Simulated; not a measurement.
Could Ga$_{2}$SbAs exist in this structure?

Plane-wave DFT with scalar-relativistic PAW potentials. The crystal relaxes under PBE to P3m1 with a = 4.220 Å, c = 6.960 Å, 26.83 Å³/atom. No spin polarisation. The structure is a made-up candidate, not known to be the stable one.

```
Ga Sb As
1.0
     4.21977    0.00000    0.00000
    -2.10988    3.65442    0.00000
     0.00000    0.00000    6.96031
Ga Sb As
2 1 1
Direct
  0.00000 0.00000 0.48649
  0.66667 0.33333 0.01522
  0.00000 0.00000 0.87373
  0.66667 0.33333 0.37435
```

Question: Test it against the elements, against displacements at the zone centre and against strain.

Answer:
- Energy over the elements: -0.212 eV/atom (PBE, standard states in the same functional, gases uncorrected)
- Optical modes at Γ: all 9 real, 46 to 236 cm⁻¹ (PBE, no gap at this level, so no LO-TO term)
- Least eigenvalue of the elastic tensor: 27 GPa (PBE, smearing 0.15 eV on a cell relaxed with it; where the run has no gap this value hangs on mesh and smearing)

It passes all three tests. So it is a local minimum against everything tried and bound against the elements. Modes at other wave vectors, other structures and decomposition into other compounds weren't tested here.

Spin-orbit coupling is left out, which matters for the bands of heavy elements.

Cost: 3 runs of about 26 core-minutes in all, on Intel Xeon Platinum 8559C (Emerald Rapids) (shared hosts).